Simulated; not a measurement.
# Polarity and tunnelling in Mg/BP/ZrB2, part 5 of 7

Wanted: the change of resistance of Mg/BP/ZrB2 with the barrier's polarity. The lower electrode is Mg hcp(0001), the upper one ZrB2 AlB2(0001); the barrier is BP zinc blende(111) (whole bilayers). In the first transport cell, after relaxation, the nearest pair of electrode and barrier is Mg–P at 2.58 Å, along the normal, at the lower face and B–P at 2.94 Å, along the normal, too long for a bond, at the upper one. A gap without bonds adds to the barrier. All share a net of side 3.204 Å, which strains the lower electrode by +0.4 %, the upper one by +0.8 % and the barrier by -0.4 %, against typed lattice constants near PBE's. The first steps treat the bulk electrodes alone.

PBE DFT, plane waves, PAW files (the session's first sound run).

So far, transmission at the Fermi level (a spin, zone mean): step 5 (transmission over a wide range of energy, polarity P face on the lower …) 0.0358; step 6 (conductance, polarity P face on the lower electrode, gap between the electrodes …) 0.0328.

**7. Relaxing the interfaces, box 41 Å, polarity B face on the lower electrode**

This step: PBE DFT, plane waves, PAW files.

System of this step: Mg/BP/ZrB2. The cell holds 18 atoms: 4 Mg, 8 B, 4 P and 2 Zr. Its edges and angles: a = 3.204 Å, b = 3.204 Å, c = 41.020 Å, α = 90.0°, β = 90.0°, γ = 120.0°. Vacuum lies along c.

The new interface needs a relaxation of its own, since bond lengths at the faces set the dipole and the overlap. A short slab in vacuum serves: only the barrier and the layers next to it are taken over, and later cells can add or drop layers in the barrier's middle. The dipole correction removes the field that unlike faces would set up across the vacuum.

input.yaml

```yaml
crystal:
  lattice:
    - [3.204, 0.0, 0.0]
    - [-1.602, 2.7747453937, 0.0]
    - [0.0, 0.0, 41.0202904751]
  atoms:
    - { symbol: Mg, position: [0.33333333, 0.66666667, 0.1950254352] }
    - { symbol: Mg, position: [0.0, 0.0, 0.2580924654] }
    - { symbol: Mg, position: [0.33333333, 0.66666667, 0.3211594956] }
    - { symbol: Mg, position: [0.0, 0.0, 0.3842265259] }
    - { symbol: B, position: [0.0, 0.0, 0.4402963385] }
    - { symbol: P, position: [0.66666667, 0.33333333, 0.4563528179] }
    - { symbol: B, position: [0.66666667, 0.33333333, 0.5045222562] }
    - { symbol: P, position: [0.33333333, 0.66666667, 0.5205787356] }
    - { symbol: B, position: [0.33333333, 0.66666667, 0.5687481739] }
    - { symbol: P, position: [0.0, 0.0, 0.5848046533] }
    - { symbol: B, position: [0.0, 0.0, 0.6329740916] }
    - { symbol: P, position: [0.66666667, 0.33333333, 0.649030571] }
    - { symbol: B, position: [0.0, 0.0, 0.6758465684] }
    - { symbol: B, position: [0.33333333, 0.66666667, 0.6758465684] }
    - { symbol: Zr, position: [0.66666667, 0.33333333, 0.7188892339] }
    - { symbol: B, position: [0.0, 0.0, 0.7619318994] }
    - { symbol: B, position: [0.33333333, 0.66666667, 0.7619318994] }
    - { symbol: Zr, position: [0.66666667, 0.33333333, 0.8049745648] }
kpoints:
  mp_grid: { grid: [8, 8, 1] }
scf:
  occupations: { method: fermi_dirac, width: 0.1 }
  max_iter: 150
hamiltonian:
  xc: pbe
efield:
  axis: 3
  dipole_correction: true
relax:
  f_tol: 0.04
  max_steps: 90
output:
  forces: true
```

Launch:

```bash
$ dft run input.yaml --threads 4 --pin off --max-ram 10240MiB --backend cpu --events-out ev --progress --plain --runs-dir out
```

Numbers of over 12 decimals in the logs are rounded to 6 here.

Output:

```text
[...]
Crystal: 18 atoms, lattice volume = 364.682 Å³
Basis set: ecut = 420 eV, 7241 PW (Γ), exchange–correlation on 48×48×576 points (8 copies of the dense FFT grid, shifted against one another)
Bands: 72, of which v1, the nominal top of the filled ones, is band 54 counted from 1 (53 counted from 0)
Symmetry: 6 space group operations
[...]
k-points: 10 of 64 (time reversal used)
[...]
SCF iter   1: F=—  HF=-20333.372633 eV  |F-HF|=—  |Δ(HF+E_count)|=         —  Δρ=7.31e-3  dr2=1.13e1  ethr=1.77e-3  p=-0.078 e·Å  D=-3.88e-2 V/Å  ΔV_dip=1.59 eV  dr2_dipole=5.73e0  V_vac-E_F(+/−)=5.51/3.93 eV  ⟨swp⟩=14.9  Hψ=5110  notcnv=0  defer=21
[...]
SCF iter   6: F=-20333.186782 eV  HF=-20333.186808 eV  |F-HF|=2.55e-5  |Δ(HF+E_count)|=   6.89e-6  Δρ=3.61e-5  dr2=2.62e-5  ethr=3.70e-8  p=-0.032 e·Å  D=-1.57e-2 V/Å  ΔV_dip=0.64 eV  dr2_dipole=7.27e-6  V_vac-E_F(+/−)=4.43/3.78 eV  ⟨swp⟩=4.3  Hψ=2812  notcnv=0
[...]
SCF 1 converged in 6 iterations: F = -20333.186782 eV  dr2 = 2.62e-5
[...]
relax step   1: F+E_penalty+E_count = -20333.18678211 eV  Δ(F+E_penalty+E_count) = +0.000e0 eV  max|allowed force component| = 3.045e0 eV/Å  Δτ_max = 0.0000 Å  (6 SCF iters, dr2 threshold 4.00e-5 eV, accepted)
[...]
SCF iter   6: F=-20333.684815 eV  HF=-20333.684882 eV  |F-HF|=6.69e-5  |Δ(HF+E_count)|=   2.81e-6  Δρ=4.12e-5  dr2=4.74e-5  ethr=9.26e-8  p=-0.031 e·Å  D=-1.56e-2 V/Å  ΔV_dip=0.64 eV  dr2_dipole=2.65e-5  V_vac-E_F(+/−)=4.42/3.78 eV  ⟨swp⟩=3.2  Hψ=2682  notcnv=0
[...]
SCF 2 converged in 6 iterations: F = -20333.684815 eV  dr2 = 4.74e-5
relax step   2: F+E_penalty+E_count = -20333.68481507 eV  Δ(F+E_penalty+E_count) = -4.980e-1 eV  max|allowed force component| = 1.702e0 eV/Å  Δτ_max = 0.1917 Å  (6 SCF iters, dr2 threshold 1.00e-4 eV, accepted)
SCF iter   1: F=—  HF=-20334.465906 eV  |F-HF|=—  |Δ(HF+E_count)|=         —  Δρ=1.34e-2  dr2=1.15e1  ethr=3.10e-3  p=-0.031 e·Å  D=-1.56e-2 V/Å  ΔV_dip=0.64 eV  dr2_dipole=3.71e0  V_vac-E_F(+/−)=4.43/3.79 eV  ⟨swp⟩=5.4  Hψ=2033  notcnv=0  defer=23
[...]
SCF iter   6: F=-20334.135386 eV  HF=-20334.135395 eV  |F-HF|=8.64e-6  |Δ(HF+E_count)|=   7.88e-7  Δρ=4.04e-5  dr2=2.04e-5  ethr=9.26e-8  p=-0.032 e·Å  D=-1.59e-2 V/Å  ΔV_dip=0.65 eV  dr2_dipole=8.81e-7  V_vac-E_F(+/−)=4.42/3.77 eV  ⟨swp⟩=3.6  Hψ=2718  notcnv=0
[...]
SCF 3 converged in 6 iterations: F = -20334.135386 eV  dr2 = 2.04e-5
relax step   3: F+E_penalty+E_count = -20334.13538609 eV  Δ(F+E_penalty+E_count) = -4.506e-1 eV  max|allowed force component| = 1.398e0 eV/Å  Δτ_max = 0.1918 Å  (6 SCF iters, dr2 threshold 1.00e-4 eV, accepted)
[... from here on, the SCF cycles and remarks between the steps are left out ...]
relax step   4: F+E_penalty+E_count = -20334.73713963 eV  Δ(F+E_penalty+E_count) = -6.018e-1 eV  max|allowed force component| = 1.949e0 eV/Å  Δτ_max = 0.2000 Å  (6 SCF iters, dr2 threshold 1.00e-4 eV, accepted)
relax step   5: F+E_penalty+E_count = -20335.61942425 eV  Δ(F+E_penalty+E_count) = -8.823e-1 eV  max|allowed force component| = 1.783e0 eV/Å  Δτ_max = 0.1979 Å  (7 SCF iters, dr2 threshold 1.00e-4 eV, accepted)
relax step   6: F+E_penalty+E_count = -20335.95798912 eV  Δ(F+E_penalty+E_count) = -3.386e-1 eV  max|allowed force component| = 4.863e-1 eV/Å  Δτ_max = 0.1948 Å  (5 SCF iters, dr2 threshold 1.00e-4 eV, accepted)
relax step   7: F+E_penalty+E_count = -20336.17763397 eV  Δ(F+E_penalty+E_count) = -2.196e-1 eV  max|allowed force component| = 3.289e-1 eV/Å  Δτ_max = 0.2000 Å  (7 SCF iters, dr2 threshold 1.76e-5 eV, accepted)
relax step   8: F+E_penalty+E_count = -20336.26324735 eV  Δ(F+E_penalty+E_count) = -8.561e-2 eV  max|allowed force component| = 1.818e-1 eV/Å  Δτ_max = 0.2000 Å  (7 SCF iters, dr2 threshold 8.05e-6 eV, accepted)
relax step   9: F+E_penalty+E_count = -20336.27167660 eV  Δ(F+E_penalty+E_count) = -8.429e-3 eV  max|allowed force component| = 6.173e-2 eV/Å  Δτ_max = 0.1044 Å  (6 SCF iters, dr2 threshold 1.01e-5 eV, accepted)
relax step  10: F+E_penalty+E_count = -20336.27185040 eV  Δ(F+E_penalty+E_count) = -1.738e-4 eV  max|allowed force component| = 5.096e-2 eV/Å  Δτ_max = 0.0099 Å  (6 SCF iters, accepted)
SCF iter   1: F=—  HF=-20336.272077 eV  |F-HF|=—  |Δ(HF+E_count)|=         —  Δρ=2.26e-4  dr2=3.59e-3  ethr=1.09e-5  p=-0.035 e·Å  D=-1.72e-2 V/Å  ΔV_dip=0.71 eV  dr2_dipole=9.94e-4  V_vac-E_F(+/−)=4.46/3.76 eV  ⟨swp⟩=2.0  Hψ=1163  notcnv=0  defer=36
[...]
SCF iter   6: F=-20336.272041 eV  HF=-20336.272041 eV  |F-HF|=3.64e-9  |Δ(HF+E_count)|=   6.82e-9  Δρ=6.84e-7  dr2=5.06e-9  ethr=9.26e-11  p=-0.035 e·Å  D=-1.72e-2 V/Å  ΔV_dip=0.71 eV  dr2_dipole=1.66e-11  V_vac-E_F(+/−)=4.46/3.76 eV  ⟨swp⟩=4.1  Hψ=2139  notcnv=0
[...]
SCF 11 converged in 6 iterations: F = -20336.272041 eV  dr2 = 5.06e-9
relax step  11: F+E_penalty+E_count = -20336.27204116 eV  Δ(F+E_penalty+E_count) = -1.908e-4 eV  max|allowed force component| = 1.179e-3 eV/Å  Δτ_max = 0.0044 Å  (6 SCF iters, accepted)
SCF converged after 6 iterations
Free energy (F): -20336.272041 eV
[...]
Internal energy: -20336.027664 eV  (E = F + TS)
E sigma→0 (E₀):  -20336.149853 eV
Entropy (-TS):   -0.244377 eV (-13.576 meV/atom)
Fermi energy:    5.009190 eV
Dipole field:    D = -0.017227 V/Å  (p = -0.034719 e·Å, saw-weighted, corrected)
Work function:   Φ+ = 4.4587 eV (in doubt: plateau slope 2.6e-2 eV/Å)   Φ− = 3.7553 eV
[...]
--- Forces (eV/Å), atoms counted from 1 ---
  atom   1  Mg     0.00000000     0.00000000     0.00004572
  atom   2  Mg     0.00000000     0.00000000     0.00051984
  atom   3  Mg     0.00000000    -0.00000000    -0.00025100
  atom   4  Mg     0.00000000     0.00000000     0.00104712
  atom   5  B      0.00000000     0.00000000    -0.00073303
  atom   6  P     -0.00000000    -0.00000000    -0.00025826
  atom   7  B      0.00000000     0.00000000    -0.00045781
  atom   8  P     -0.00000000    -0.00000000    -0.00118079
  atom   9  B      0.00000000     0.00000000     0.00053067
  atom  10  P      0.00000000    -0.00000000    -0.00033040
  atom  11  B      0.00000000     0.00000000     0.00040234
  atom  12  P      0.00000000    -0.00000000     0.00050005
  atom  13  B      0.00000000    -0.00000000    -0.00016297
  atom  14  B      0.00000000     0.00000000     0.00050849
  atom  15  Zr     0.00000000    -0.00000000     0.00021338
  atom  16  B     -0.00000000    -0.00000000    -0.00078436
  atom  17  B      0.00000000     0.00000000     0.00046135
  atom  18  Zr     0.00000000    -0.00000000    -0.00009745
  max |Σ_I F_I| component: 2.71e-5 eV/Å
--- Relaxed structure (11 steps of the walk, 11 accepted, 0 SCFs on fresh bases) ---
  F+E_penalty+E_count = -20336.27204116 eV   max|allowed force component| = 1.179e-3 eV/Å
  atoms:
    - { symbol: Mg, position: [0.333333, 0.666667, 0.184833] }
    - { symbol: Mg, position: [5.0294051517160676e-18, -1.6904630266325656e-17, 0.248212] }
    - { symbol: Mg, position: [0.333333, 0.666667, 0.310587] }
    - { symbol: Mg, position: [3.9145551034989e-18, -1.6904630266325653e-17, 0.373170] }
    - { symbol: B, position: [5.760378238124068e-18, -1.6904630266325647e-17, 0.431188] }
    - { symbol: P, position: [0.666667, 0.333333, 0.444111] }
    - { symbol: B, position: [0.666667, 0.333333, 0.493137] }
    - { symbol: P, position: [0.333333, 0.666667, 0.508806] }
    - { symbol: B, position: [0.333333, 0.666667, 0.557044] }
    - { symbol: P, position: [3.1274795192054794e-18, -1.6904630266325644e-17, 0.572917] }
    - { symbol: B, position: [3.573380328420021e-18, -1.6904630266325644e-17, 0.621557] }
    - { symbol: P, position: [0.666667, 0.333333, 0.636350] }
    - { symbol: B, position: [3.737770730801954e-17, -1.6904630266325644e-17, 0.700104] }
    - { symbol: B, position: [0.333333, 0.666667, 0.699419] }
    - { symbol: Zr, position: [0.666667, 0.333333, 0.740837] }
    - { symbol: B, position: [3.529654736616308e-17, -1.6904630266325647e-17, 0.783993] }
    - { symbol: B, position: [0.333333, 0.666667, 0.784025] }
    - { symbol: Zr, position: [0.666667, 0.333333, 0.824943] }
```

Wall time 57 s (4 threads of Arm Neoverse V1, shared host); peak memory 0.95 GiB.

Step by step:

```
step  energy less that of the first step (eV)  largest force component (eV/Å)
   1                                   0.0000                          3.0452
   2                                  -0.4980                          1.7015
   3                                  -0.9486                          1.3984
   4                                  -1.5504                          1.9492
   5                                  -2.4326                          1.7829
   6                                  -2.7712                          0.4863
   7                                  -2.9909                          0.3289
   8                                  -3.0765                          0.1818
   9                                  -3.0849                          0.0617
  10                                  -3.0851                          0.0510
  11                                  -3.0853                          0.0012
```

Forces are held to the 6 operations that the run works with; a distortion that breaks them can't arise in this run.

The atoms that moved most (Å):

```
atom     dx     dy      dz  length
 B13  0.000  0.000   0.995   0.995
 B14  0.000  0.000   0.967   0.967
 B17  0.000  0.000   0.906   0.906
 B16  0.000  0.000   0.905   0.905
Zr15  0.000  0.000   0.900   0.900
Zr18  0.000  0.000   0.819   0.819
 P12  0.000  0.000  -0.520   0.520
  P6  0.000  0.000  -0.502   0.502
```

Numbers from this step:

| Property | Result |
| --- | --- |
| free energy | -20336.2720 eV |
| Fermi energy | 5.009 eV |

The largest force component on a free atom ends at 0.0012 eV/Å. At one or more of this run's solves the program warned of density in the dipole ramp over its bound, where dipole, forces and levels can be off.

[end of part 5 of 7]

[Logs are printed without paths, hosts, clocks, repeated set-up lines and the standing remarks that a program may print on its own settings, such as how far it seeks lower states.]

[Hosts, paths, dates, database ids (printed as entryN), source tags and the programs' standing remarks are cut or masked in the printed files.]
